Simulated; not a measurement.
Relaxing LiTiS2 (NaFeO2-type structure)

Level of theory: DFT, PBEsol, scalar-relativistic, collinear spin; plane waves to 420 eV with PAW datasets, 10×10×10 k-mesh, Gaussian smearing of 0.05 eV. The datasets are the program's generated set soft_2.

This is a trial structure made by placing the elements on a prototype's sites, so it needn't be the stable form.

Starting cell:

```
CELL_PARAMETERS angstrom
1.79683 1.03740 6.52318
-1.79683 1.03740 6.52318
0.00000 -2.07480 6.52318
ATOMIC_POSITIONS crystal
Li 0.50000 0.50000 0.50000
Ti 0.00000 0.00000 0.00000
S 0.26670 0.26670 0.26670
S 0.73330 0.73330 0.73330
```

Starting moments (μB, in the order of the atoms): 0.0, 1.0, 0.0, 0.0.

The steps in volume:

```
run   level    k-mesh                    kind  V (Å³/atom)  P (GPa)  E − E(final) (meV/atom)  gap on the mesh (eV)
  1  PBEsol  10×10×10  cell and atoms relaxed        15.30      0.0                      0.0                 metal
  2  PBEsol  10×10×10  cell and atoms relaxed        15.30      0.0                      0.0                 metal
```

Cell and atoms are those of this level's equilibrium.

The final structure (symmetry read at 0.01 Å). It takes space group R-3m (No. 166, trigonal). The conventional cell has a = 3.402 Å, b = 3.402 Å, c = 18.314 Å, α = 90.00°, β = 90.00°, γ = 120.00°. Around Li (site symmetry -3m) lie 6 S at 2.53 Å. Ti (site symmetry -3m) has 6 S at 2.45 Å as nearest neighbours. S (site symmetry 3m) is surrounded by 3 Ti at 2.45 Å and 3 Li at 2.53 Å. (Shells end 15 % past the nearest neighbour.)

```json
{"atom": "Li", "site": "3b", "symmetry": "-3m", "x": "0.6667", "y": "0.3333", "z": "0.8333"}
{"atom": "Ti", "site": "3a", "symmetry": "-3m", "x": "0.0000", "y": "0.0000", "z": "0.0000"}
{"atom": "S", "site": "6c", "symmetry": "3m", "x": "0.3333", "y": "0.6667", "z": "0.9205"}
```

At the final geometry the gap, band path included, is zero (metallic) and no site carries a moment. The equation of state gives B0 = 71 GPa and B0′ = 4.5. Against the elements' standard states, run alike and uncorrected, the formation energy is -1.49 eV/atom. The runs in the table took roughly 3 core-minutes.

**Why it comes out so.**

The calculation's cell holds 27 valence electrons, an odd number. Without magnetic order each band takes two, so one stays part-filled and the crystal must be a metal. (Only strong correlation, outside this picture, could make a Mott insulator of it.)

The starting moments died out; a magnetic state reached from other starts isn't excluded. No antiparallel order was tried, and in such compounds it can hold moments and open a gap where a parallel start collapses.
